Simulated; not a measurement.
BAs:

```
B As
1.0
     2.12755    0.00000    0.00000
     0.00000    3.17406    0.00000
     0.00000    0.00000    4.95098
B As
1 1
Cartesian
  0.0000 1.5870 0.0000
  1.0638 1.5870 2.4755
```

The cell was built by a generator and needn't be a form met in nature.

| Item | Value |
| --- | --- |
| Program | unnamed code |
| Task | relaxation of cell and atoms |
| Functional | RPBE |
| Dispersion | D3(BJ) |
| Potentials or basis | built-in PAW |
| Cutoff | 420 eV (not typed: the program's choice for these potentials) |
| k mesh | 12 × 8 × 6 |
| Occupations | fermi-dirac, width 0.05 eV |
| Spin | no spin polarisation |

At the start: volume 16.72 Å³/atom.

Where does the relaxation end?

It ends after 16 steps and the volume is 13.66 Å³/atom (-18.3 %); space group Pmmm (No. 47, to 0.05 Å).

Step by step:
```
step  energy change (eV)  largest force (eV/Å)  volume (Å³)
   1              0.0000                0.0000        33.43
   2             -0.4661                0.0000        31.85
   3             -0.9385                0.0000        30.74
   4             -1.2747                0.0000        29.16
   5             -1.6345                0.0000        28.11
   6             -1.7831                0.0000        26.31
   7             -1.8577                0.0000        26.87
   8             -1.8810                0.0000        27.08
   9             -1.8868                0.0000        27.18
  10             -1.8900                0.0000        27.33
  11             -1.8901                0.0000        27.30
  12             -1.8901                0.0000        27.29
  13             -1.8970                0.0000        27.29
  14             -1.8972                0.0000        27.32
  15             -1.8972                0.0000        27.33
  16             -1.8972                0.0000        27.33
```

Final structure:
```cif
data_structure
_symmetry_space_group_name_H-M 'P 1'
_symmetry_Int_Tables_number 1
_cell_length_a 2.5057
_cell_length_b 2.4012
_cell_length_c 4.5422
_cell_angle_alpha 90.000
_cell_angle_beta 90.000
_cell_angle_gamma 90.000
_cell_volume 27.33
loop_
_atom_site_label
_atom_site_type_symbol
_atom_site_fract_x
_atom_site_fract_y
_atom_site_fract_z
_atom_site_occupancy
B1 B 0.00000 0.50000 0.00000 1
As1 As 0.50000 0.50000 0.50000 1
```

Caveat: the volume moved by over 15 %; the plane-wave basis is chosen anew once the cell has moved, so the energies of steps on either side of that aren't comparable; the PAW data sets come from PBE, with cores solved anew for the run's functional, which leaves a small shift of forces and pressure.

The RPBE+D3(BJ) cell relaxation behind this (2 atoms in its input) needed 28 s (wall time) on 2 threads of Arm Neoverse V2, with a peak memory of 0.35 GiB. Launch command: `dft run input.yaml --threads 2 --pin off --max-ram 5632MiB --backend cpu --events-out ev --progress --plain --runs-dir out`. The host was shared with other jobs. The program was a development build.
